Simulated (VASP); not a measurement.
A run of VASP 6.6.1 is set up as follows.

INCAR

```
PREC = Accurate
ENCUT = 520
EDIFF = 1E-6
ISMEAR = -1
SIGMA = 0.03
LREAL = False
LASPH = True
NELM = 100
ALGO = Normal
ISIF = 2
LWAVE = False
LCHARG = True
GGA = PE
LELF = True
LVHAR = True
NBANDS = 15
```

File KPOINTS:

```
regular mesh
0
Gamma
  13 13 13
```

Contents of POSCAR:

```
ScAs
1.0
    0.0000000000      2.7420538835      2.7420538835
    2.7420538835      0.0000000000      2.7420538835
    2.7420538835      2.7420538835      0.0000000000
Sc As
1 1
Direct
    0.0000000000      0.0000000000      0.0000000000
    0.5000000000      0.5000000000      0.5000000000
```

Potentials or basis: VASP PAW PBE potentials, release 64 (Sc_sv, As).

Command:

```console
$ cat potpaw_PBE.64/Sc_sv/POTCAR potpaw_PBE.64/As/POTCAR > POTCAR
$ mpirun -np 1 vasp_std > vasp.out
```

(1) Predict the pressure.

(2) Estimate the band gap on the k mesh.

## Answers

(1) 0.2 GPa.

(2) none (metal or under the smearing width).

Time and hardware: the PBE single point behind this (2 atoms in its input) took 32 s of wall time on one MPI rank of AMD EPYC 9R45 (Zen 5). The host was shared with other jobs, which can slow a run.
